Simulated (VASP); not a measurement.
**Mg2Sn (antifluorite), LDA single-point calculation: VASP's output and the unnamed code's**

POSCAR

```
Sn Mg
 1.0000000000000000
     0.0000000000000000    3.3799352828128368    3.3799352828128368
     3.3799352828128368   -0.0000000000000000    3.3799352828128368
     3.3799352828128368    3.3799352828128368    0.0000000000000000
 Sn  Mg
   1   2
Cartesian
 -0.0000000000000000  0.0000000000000000 -0.0000000000000000
  1.6899676414064184  1.6899676414064184  1.6899676414064184
  5.0699029242192548  5.0699029242192548  5.0699029242192548
```

VASP ran with the recommended LDA PAW datasets (18 valence electrons in the cell).

From OUTCAR

```
k-points           NKPTS =     16   k-points in BZ     NKDIM =     16   number of bands    NBANDS=     16

   NELECT =      18.0000    total number of electrons

   dimension x,y,z NGX =    36 NGY =   36 NGZ =   36
   dimension x,y,z NGXF=    72 NGYF=   72 NGZF=   72

  energy-cutoff  :      520.00
  volume of cell :       77.22
      direct lattice vectors                 reciprocal lattice vectors
     0.000000000  3.379935283  3.379935283    -0.147931827  0.147931827  0.147931827
     3.379935283  0.000000000  3.379935283     0.147931827 -0.147931827  0.147931827
     3.379935283  3.379935283  0.000000000     0.147931827  0.147931827 -0.147931827

 k-points in reciprocal lattice and weights: KPOINTS created by Atomic Simulation Env
   0.00000000  0.00000000  0.00000000       0.005
   0.16666667  0.00000000  0.00000000       0.037
   0.33333333  0.00000000  0.00000000       0.037
   0.50000000  0.00000000  0.00000000       0.019
   0.16666667  0.16666667  0.00000000       0.028
   0.33333333  0.16666667  0.00000000       0.111
   0.50000000  0.16666667  0.00000000       0.111
  -0.33333333  0.16666667  0.00000000       0.111
   ...

 E-fermi :   3.9868

 k-point     1 :       0.0000    0.0000    0.0000
  band No.  band energies     occupation
      1     -16.8118      2.00000
      2     -16.8118      2.00000
      3     -16.8118      2.00000
      4     -16.7722      2.00000
      5     -16.7722      2.00000
      6      -5.0511      2.00000
      7       4.0827      0.01639
      8       4.0827      0.01639
      9       4.0827      0.01639
     10       5.3852      0.00000
     11       6.2456      0.00000
     12       6.2456      0.00000
     13       6.2456      0.00000
     14       7.9516      0.00000
     15       9.6076      0.00000
     16       9.6076      0.00000

 k-point     2 :       0.1667    0.0000    0.0000
  band No.  band energies     occupation
      1     -16.8116      2.00000
      2     -16.8109      2.00000
      3     -16.8109      2.00000
      4     -16.7721      2.00000
      5     -16.7721      2.00000
      6      -4.8302      2.00000
      7       2.2182      2.00000
      8       3.7854      1.99992
      9       3.7854      1.99992
     10       5.3842      0.00000
     11       6.6689      0.00000
     12       6.6689      0.00000
     13       7.4221      0.00000
     14       8.5197      0.00000
     15       8.5197      0.00000
     16       8.9365      0.00000

 k-point     3 :       0.3333    0.0000    0.0000
  band No.  band energies     occupation
      1     -16.8113      2.00000
      2     -16.8092      2.00000
      3     -16.8092      2.00000
      4     -16.7718      2.00000
      5     -16.7718      2.00000
      6      -4.2481      2.00000
      7       0.2112      2.00000
      8       3.3993      2.00000
      9       3.3993      2.00000
     10       4.8524      0.00000
     11       6.5586      0.00000
     12       6.5586      0.00000
     13       8.2885      0.00000
     14       9.3131      0.00000
     15       9.3131      0.00000
     16       9.5678      0.00000

 k-point     4 :       0.5000    0.0000    0.0000
  band No.  band energies     occupation
      1     -16.8111      2.00000
      2     -16.8084      2.00000
      3     -16.8084      2.00000
      4     -16.7715      2.00000
      5     -16.7715      2.00000
      6      -3.8053      2.00000
      7      -0.7253      2.00000
      8       3.2557      2.00000
      9       3.2557      2.00000
     10       4.6715      0.00000
     11       6.3243      0.00000
     12       6.3243      0.00000
     13       7.9790      0.00000
     14      10.9605      0.00000
     15      10.9605      0.00000
     16      11.4652      0.00000

 k-point     5 :       0.1667    0.1667    0.0000
  band No.  band energies     occupation
      1     -16.8126      2.00000
      2     -16.8100      2.00000
      3     -16.8100      2.00000
      4     -16.7727      2.00000
      5     -16.7714      2.00000
      6      -4.7556      2.00000
      7       2.4230      2.00000
      8       3.2250      2.00000
      9       3.2250      2.00000
     10       5.2103      0.00000
     11       6.4997      0.00000
     12       7.5401      0.00000
     13       7.5401      0.00000
     14       7.8562      0.00000
     15       9.5752      0.00000
     16       9.9094      0.00000

 k-point     6 :       0.3333    0.1667    0.0000
  band No.  band energies     occupation
      1     -16.8125      2.00000
      2     -16.8087      2.00000
      3     -16.8084      2.00000
      4     -16.7728      2.00000
      5     -16.7709      2.00000
      6      -4.2844      2.00000
      7       0.8428      2.00000
      8       2.5456      2.00000
      9       2.8199      2.00000
     10       5.2290      0.00000
     11       6.4592      0.00000
     12       7.1178      0.00000
     13       7.8271      0.00000
     14       9.8863      0.00000
     15      10.1188      0.00000
     16      10.1893      0.00000

 ...

  Total       -1.0310534     -1.0310534     -1.0310534     -0.0000000     -0.0000000     -0.0000000
  in kB      -21.3912702    -21.3912702    -21.3912702     -0.0000000     -0.0000000     -0.0000000
  external PRESSURE =     -21.3912702 kB  Pullay stress =       0.0000000 kB

 POSITION                                       TOTAL-FORCE (eV/Angst)
 -----------------------------------------------------------------------------------
      0.00000      0.00000      0.00000         0.000000      0.000000      0.000000
      1.68997      1.68997      1.68997         0.000000      0.000000      0.000000
      5.06990      5.06990      5.06990        -0.000000     -0.000000     -0.000000
 -----------------------------------------------------------------------------------
    total drift:                               -0.000000      0.000000      0.000000

  FREE ENERGIE OF THE ION-ELECTRON SYSTEM (eV)
  ---------------------------------------------------
  free  energy   TOTEN  =        -8.8855592768 eV

  energy  without entropy=       -8.8855054908  energy(sigma->0) =       -8.88553238
```

Each program uses its own PAW datasets. VASP's cell holds 18 valence electrons and the unnamed code's 34. LDA means the Perdew–Zunger form with relativistic exchange in VASP and the Perdew–Wang form in the unnamed code. The unnamed code's stress includes a Pulay correction; VASP's doesn't.

Task: What does the unnamed code give for the same cell and level of theory?

Result: gap between bands v and c -0.19 eV (bands overlap: a metal); least direct gap 1.27 eV; pressure -1.9 GPa.

The unnamed code printed

```
SCF 1 converged in 6 iterations: F = -9683.405870 eV  dr2 = 2.58e-9
  greatest PAW one-centre occupation: 1.000 electrons in one spin orbital (limit 2), on the Mg atom at site 2 (counted from 0), in its partial waves of l = 0
NSCF: frozen V_eff on 6 k-points
SCF converged after 6 iterations
Free energy (F): -9683.405870 eV
Harris-Foulkes:  -9683.405870 eV  (|F-HF|=3.45e-9)
Internal energy: -9683.405814 eV  (E = F + TS)
E sigma→0 (E₀):  -9683.405842 eV
Entropy (-TS):   -0.000056 eV (-0.019 meV/atom)
Fermi energy:    6.704508 eV
--- Per-component energies (eV) ---
  E_band       = -831.278846
  E_kinetic    = 341.096116
  E_local      = -4393.045675  (includes V_loc(G=0)·N_el)
  E_nonlocal   = 165.133796
  E_hartree    = 1822.669325
  E_xc         = -435.968869
  E_vxc        = -172.816458  (∫ρ·V_xc dr)
  E_paw        = -4539.803031  (= ΣΔE_a)
  E_vpaw       = -416.982680  (= ΣTr[D̂ρ^β])
  E_aug_tail   = -0.000004  (compensation charges beyond the density's cutoff)
  E_ewald      = -2644.213330
  E_core_change = 0.725857  (= ΣΔE_core)
  E_smearing   = -0.000056  (= −TS)
  E_closure    = -0.000000  (closes the sum)
  Σ components = -9683.405870   (vs F -9683.405870, Δ=0.00e0)
--- Forces (eV/Å), atoms counted from 1 ---
  atom   1  Sn    -0.00000000     0.00000000    -0.00000000
  atom   2  Mg    -0.00000000     0.00000000    -0.00000000
  atom   3  Mg    -0.00000000     0.00000000    -0.00000000
  max |Σ_I F_I| component: 2.22e-16 eV/Å
--- Stress (GPa, compression-positive) ---
       -1.862478       0.000000      -0.000000
       -0.000000      -1.862478       0.000000
        0.000000       0.000000      -1.862478
  P = ⅓ Tr σ = -1.8625 GPa (-18.625 kbar)
--- Band table (eV; the first three rows and the last of 16) ---
  k-point 0: bands = ["-69.0598", "-69.0586", "-36.4882", "-36.4882", "-36.4882", "-36.4810", "-36.4810", "-36.4810", "-14.0871", "-14.0871", "-14.0871", "-14.0484", "-14.0484", "-2.3473", "6.7995", "6.7995", "6.7995", "8.0711", "8.9679", "8.9679", "8.9679"]
  k-point 1: bands = ["-69.0598", "-69.0587", "-36.4878", "-36.4878", "-36.4878", "-36.4816", "-36.4815", "-36.4815", "-14.0871", "-14.0863", "-14.0863", "-14.0483", "-14.0483", "-2.1264", "4.9319", "6.5035", "6.5035", "8.0905", "9.3901", "9.3901", "10.1265"]
  k-point 2: bands = ["-69.0595", "-69.0589", "-36.4865", "-36.4864", "-36.4864", "-36.4830", "-36.4829", "-36.4829", "-14.0870", "-14.0847", "-14.0847", "-14.0479", "-14.0479", "-1.5452", "2.9295", "6.1187", "6.1187", "7.5582", "9.2797", "9.2797", "11.0051"]
  k-point 15: bands = ["-69.0593", "-69.0591", "-36.4897", "-36.4892", "-36.4868", "-36.4825", "-36.4802", "-36.4798", "-14.0884", "-14.0831", "-14.0805", "-14.0496", "-14.0461", "-0.5836", "2.5695", "3.6176", "4.2410", "8.3470", "8.3935", "11.2969", "11.3193"]
```

Cost: the LDA single point behind this (3 atoms in its input) took 22 s on one MPI rank of Intel Xeon Platinum 8488C. Launch command: `mpirun -np 1 vasp_std`. The host was shared, so the time is rough.
